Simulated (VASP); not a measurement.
Input of a VASP 6.6.1 run:

The input INCAR:

```
PREC = Accurate ; ENCUT = 600
EDIFF = 1E-6 ; ISMEAR = -1
SIGMA = 0.05 ; LREAL = False
LASPH = True ; NELM = 80
ALGO = Fast ; ISIF = 3
LWAVE = False ; LCHARG = False
GGA = PE ; IBRION = 2
NSW = 40 ; EDIFFG = -0.01
PSTRESS = 300
```

KPOINTS

```
Automatic mesh
0
Gamma
  9 9 9
```

The input POSCAR:

```
PtRh
1.0
    0.0000000000      2.4348554400      2.4348554400
    2.4348554400      0.0000000000      2.4348554400
    2.4348554400      2.4348554400      0.0000000000
Rh Pt
1 1
Direct
    0.5000000000      0.5000000000      0.5000000000
    0.0000000000      0.0000000000      0.0000000000
```

Potentials or basis: VASP PAW PBE potentials, release 64 (Rh_pv, Pt).

Command:

```bash
$ cat potpaw_PBE.64/Rh_pv/POTCAR potpaw_PBE.64/Pt/POTCAR > POTCAR
$ mpirun -np 1 vasp_std > vasp.out
```

(1) Predict the relaxed cell.

(2) Predict the band gap on the k mesh.

(3) Estimate the relaxed volume.

(4) What does it give for the space group after relaxing (to 0.05 Å)?

## Answers

(1) a = 3.511 Å, b = 3.511 Å, c = 3.511 Å, α = 60.00°, β = 60.00°, γ = 60.00°.

(2) none (metal or under the smearing width).

(3) 15.30 Å³/atom.

(4) Fm-3m (No. 225).

Caveat: the cell is relaxed towards a set pressure, so the enthalpy falls and the energy may rise.

Cost: the PBE cell relaxation behind this (2 atoms in its input) took 2.4 min on one MPI rank of AMD EPYC 7R43 (Zen 3). The host was shared, so the time is rough.
